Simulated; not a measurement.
# SiC (Fm-3m): notebook

One crystal, SiC, is run at these levels: PBE; tasks: single point.

All numbers are computed with an electronic-structure code; they aren't measurements. Logs are shortened: lines on timing, memory, paths and dates and some standing lists are left out, and cuts for length are marked.

## Step 1: The structure

Symmetry: Fm-3m, No. 225, cubic system. Conventional cell: a = 4.835 Å, b = 4.835 Å, c = 4.835 Å, α = 90.00°, β = 90.00°, γ = 90.00°. Around Si (site symmetry m-3m) lie 6 C at 2.42 Å. Around C (site symmetry m-3m) lie 6 Si at 2.42 Å.

The cell was built by a generator and needn't be a form met in nature.

## Step 2: Single point, PBE

File input.yaml:

```yaml
crystal:
  lattice:
    - [0.0, 2.41751191, 2.41751191]
    - [2.41751191, 0.0, 2.41751191]
    - [2.41751191, 2.41751191, 0.0]
  atoms:
    - { symbol: Si, position: [0.0, 0.0, 0.0] }
    - { symbol: C, position: [0.5, 0.5, 0.5] }
hamiltonian:
  xc: pbe
  pseudopotentials: { kind: paw }
kpoints:
  mp_grid: { grid: [10, 10, 10] }
scf:
  occupations: { method: gaussian, width: 0.022 }
output:
  forces: true
  stress: true
  eigenvalues: true
  write_density: true
  write_potential: true
  elf: true
  volumetric_format: npy
```

Potentials or basis: built-in PAW.

The run is started by

```bash
dft run input.yaml --threads 2 --pin off --max-ram 5632MiB --backend cpu --events-out ev --progress --plain --runs-dir out
```

Output:

```text
Warning: RAYON_NUM_THREADS=2 ignored (pool sized by the plan → 2); use --threads N
Engine: dft, aarch64-unknown-linux-gnu
Pseudopotentials: kind: paw
Pseudopotential: Si, paw, valence charge 4, recommended cutoff 420 eV (normal), Si.paw
Pseudopotential: C, paw, valence charge 4, recommended cutoff 420 eV (normal), C.paw
Functional definition: PBE
  parameter kappa = 0.804
  parameter beta = 0.06672455060314922
  exchange = pbe_x(kappa = kappa, mu = beta*pi^2/3)
  correlation = pbe_c(beta = beta)
Crystal: 2 atoms, lattice volume = 28.258 Å³
Basis set: ecut = 420 eV, 537 PW (Γ), exchange–correlation on 48×48×48 points (8 copies of the dense FFT grid, shifted against one another)
Bands: 8, of which v1, the nominal top of the filled ones, is band 4 counted from 1 (3 counted from 0)
Symmetry: 48 space group operations
Space group: Fm-3m (ITA 225), of the structure as read, at distance tolerance 3.0e-5 Å
k-points: 47 of 1000
Non-local potential: Si, projectors of the file, l = 0: 2, l = 1: 2, l = 2: 2
Non-local potential: C, projectors of the file, l = 0: 2, l = 1: 2, l = 2: 1
PAW form: soft (Blöchl's): semilocal exchange-correlation on the pseudo side does not see the compensation charge
PAW one-centre angular grid: Si, 110 points (default); XC on 64 Gauss nodes
PAW one-centre angular grid: C, 110 points (default); XC on 64 Gauss nodes
Initial density: superposition of atomic densities (neutral atoms: chi_scale 0, normalization atom), corrected by the library's trained network
Initial wavefunctions: pseudopotential atomic-orbital guess
Functional: x = pbe(κ = 0.804, μ = 0.2195149727645171), c = pbe(β = 0.06672455060314922)
SCF iter   1: F=—  HF=-883.419746 eV  |F-HF|=—  |Δ(HF+E_count)|=         —  Δρ=2.00e-3  dr2=9.13e-4  ethr=1.77e-3  ⟨swp⟩=6.1  Hψ=2989  notcnv=0
preconditioner: auto → none  [insulator: Δε(μ)=0.067 eV  Ē_g=10.003 eV  σ=0.022 eV  W_gap=0.58  n_scr=0 (ndim 8)  ℏωp=19.8 eV  f_vac=0.000  D(μ)=1.70/eV (n_scr^D=14)  ε∞_Penn≈4.9]
SCF iter   2: F=—  HF=-883.419236 eV  |F-HF|=—  |Δ(HF+E_count)|=   5.10e-4  Δρ=1.00e-3  dr2=2.54e-4  ethr=1.14e-5  ⟨swp⟩=1.9  Hψ=904  notcnv=0  defer=4
SCF iter   3: F=—  HF=-883.419296 eV  |F-HF|=—  |Δ(HF+E_count)|=   6.04e-5  Δρ=2.18e-4  dr2=2.18e-5  ethr=3.17e-6  ⟨swp⟩=2.2  Hψ=518  notcnv=0  defer=4
SCF iter   4: F=—  HF=-883.419295 eV  |F-HF|=—  |Δ(HF+E_count)|=   1.34e-6  Δρ=8.90e-5  dr2=3.06e-6  ethr=2.73e-7  ⟨swp⟩=1.1  Hψ=378  notcnv=0  defer=4
iter 5 did not close the SCF: its close was put off for the readings that it lacked (scf_convergence_deferred on its scf_iter line)
SCF iter   5: F=-883.419295 eV  HF=-883.419295 eV  |F-HF|=9.91e-10  |Δ(HF+E_count)|=   6.11e-7  Δρ=3.60e-6  dr2=2.96e-9  ethr=3.82e-8  ⟨swp⟩=2.2  Hψ=493  notcnv=0  defer=4
SCF iter   6: F=-883.419295 eV  HF=-883.419295 eV  |F-HF|=1.21e-9  |Δ(HF+E_count)|=  6.57e-10  Δρ=2.08e-6  dr2=1.82e-9  ethr=3.69e-11  ⟨swp⟩=5.0  Hψ=1780  notcnv=0
SCF 1 converged in 6 iterations: F = -883.419295 eV  dr2 = 1.82e-9
SCF converged after 6 iterations
Free energy (F): -883.419295 eV
Harris-Foulkes:  -883.419295 eV  (|F-HF|=1.21e-9)
Internal energy: -883.418887 eV  (E = F + TS)
E sigma→0 (E₀):  -883.419091 eV
Entropy (-TS):   -0.000407 eV (-0.204 meV/atom)
Fermi energy:    6.470576 eV
--- Per-component energies (eV) ---
  E_band       = 11.416463
  E_kinetic    = 113.558775
  E_local      = -91.402121  (includes V_loc(G=0)·N_el)
  E_nonlocal   = 49.875621
  E_hartree    = 22.954900
  E_xc         = -98.454371
  E_vxc        = -100.040682  (∫ρ·V_xc dr)
  E_paw        = -609.550864  (= ΣΔE_a)
  E_vpaw       = -6.484722  (= ΣTr[D̂ρ^β])
  E_aug_tail   = 0.000009  (compensation charges beyond the density's cutoff)
  E_ewald      = -270.400838
  E_smearing   = -0.000407  (= −TS)
  E_closure    = -0.000000  (closes the sum)
  Σ components = -883.419295   (vs F -883.419295, Δ=0.00e0)
--- Forces (eV/Å), atoms counted from 1 ---
  atom   1  Si    -0.00000000    -0.00000000    -0.00000000
  atom   2  C      0.00000000     0.00000000    -0.00000000
  max |Σ_I F_I| component: 1.63e-30 eV/Å
--- Stress (GPa, compression-positive) ---
      -38.394567       0.000000      -0.000000
       -0.000000     -38.394567       0.000000
        0.000000       0.000000     -38.394567
  P = ⅓ Tr σ = -38.3946 GPa (-383.946 kbar)
--- Band table (eV; the first three rows and the last of 47) ---
  k-point 0: bands = ["-6.6816", "6.5970", "6.5970", "6.5970", "6.7350", "14.0619", "14.0619", "14.0619"]
  k-point 1: bands = ["-6.5188", "4.9701", "6.5675", "6.5675", "8.0061", "13.3496", "13.3496", "13.4545"]
  k-point 2: bands = ["-6.0351", "3.0743", "6.5083", "6.5083", "8.8725", "12.1180", "12.1180", "12.5279"]
  k-point 46: bands = ["-2.4557", "0.7331", "1.6577", "2.5719", "8.0473", "11.5336", "13.6518", "14.8808"]
```

Wall time 0.55 s (2 threads of Arm Neoverse V2, shared host); peak memory 0.27 GiB.

What came out:

```
Free energy            : -883.4193 eV
Pressure               : -38.4 GPa
Band gap on the k mesh : none (metal or under the smearing width)
```

Levels at points of the mesh, in eV from the Fermi level:
| k point | band 1 | band 2 | band 3 | band 4 | band 5 | band 6 | band 7 | band 8 |
| --- | --- | --- | --- | --- | --- | --- | --- | --- |
| (0.00, 0.00, 0.00) | -13.15 | 0.13 | 0.13 | 0.13 | 0.26 | 7.59 | 7.59 | 7.59 |
| (0.00, 0.00, -0.50) | -9.95 | -8.07 | 0.02 | 0.02 | 3.06 | 3.54 | 3.54 | 4.54 |
| (0.00, -0.50, -0.50) | -9.30 | -5.61 | -3.44 | -2.37 | -2.37 | 4.50 | 8.73 | 8.73 |

Caveat: the pressure on the cell as given is tens of GPa.

## Step 3: Single point, PBE

input.yaml: that of step 2 with these lines changed.

```diff
@@ -14,3 +14,3 @@
 scf:
-  occupations: { method: gaussian, width: 0.022 }
+  occupations: { method: gaussian, width: 0.023 }
 output:
@@ -19,5 +19 @@
   eigenvalues: true
-  write_density: true
-  write_potential: true
-  elf: true
-  volumetric_format: npy
```

Potentials or basis: built-in PAW.

The run is started by

```bash
dft run input.yaml --threads 2 --pin off --max-ram 5632MiB --backend cpu --events-out ev --progress --plain --runs-dir out
```

It took 0.43 s on 2 threads of Arm Neoverse V2, shared host; peak memory 0.26 GiB.

Results (log left out):

| Property | Result |
| --- | --- |
| Free energy | -883.4193 eV |
| Pressure | -38.4 GPa |
| Band gap on the k mesh | none (metal or under the smearing width) |

Levels at points of the mesh, in eV from the Fermi level:
```csv
k point,band 1,band 2,band 3,band 4,band 5,band 6,band 7,band 8
"(0.00, 0.00, 0.00)",-13.15,0.13,0.13,0.13,0.26,7.59,7.59,7.59
"(0.00, 0.00, -0.50)",-9.95,-8.07,0.02,0.02,3.06,3.54,3.54,4.54
"(0.00, -0.50, -0.50)",-9.30,-5.61,-3.44,-2.37,-2.37,4.50,8.73,8.73
```

Caveat: the pressure on the cell as given is tens of GPa.

## Step 4: Single point, PBE

input.yaml: that of step 3 with these lines changed.

```diff
@@ -14,3 +14,3 @@
 scf:
-  occupations: { method: gaussian, width: 0.023 }
+  occupations: { method: gaussian, width: 0.024 }
 output:
```

The run is started by

```bash
dft run input.yaml --threads 2 --pin off --max-ram 5632MiB --backend cpu --events-out ev --progress --plain --runs-dir out
```

Run time: 0.43 s. Hardware: 2 threads of Arm Neoverse V2, shared host; peak memory 0.26 GiB.

The run converged. Its results:

- Free energy: -883.4193 eV
- Pressure: -38.4 GPa
- Band gap on the k mesh: none (metal or under the smearing width)

Levels at points of the mesh, in eV from the Fermi level:
```tsv
k point	band 1	band 2	band 3	band 4	band 5	band 6	band 7	band 8
(0.00, 0.00, 0.00)	-13.15	0.13	0.13	0.13	0.27	7.59	7.59	7.59
(0.00, 0.00, -0.50)	-9.95	-8.07	0.02	0.02	3.06	3.54	3.54	4.54
(0.00, -0.50, -0.50)	-9.30	-5.61	-3.44	-2.37	-2.37	4.50	8.73	8.73
```

Caveat: the pressure on the cell as given is tens of GPa.

## Step 5: Summary

| smearing | gap on the mesh (eV) | pressure (GPa) |
| --- | --- | --- |
| gaussian 0.022 eV | none | -38.4 |
| gaussian 0.023 eV | none | -38.4 |
| gaussian 0.024 eV | none | -38.4 |

Alike in all rows: task single point; level PBE; potentials or basis built-in PAW; no spin polarisation; cell as given; k mesh 10 × 10 × 10; cutoff (eV) 420.

Every run on the cell as given and a fine mesh finds a metal.

Caveats: the pressure on the cell as given is tens of GPa.

Absolute energies hang on the potentials; compare differences alone.
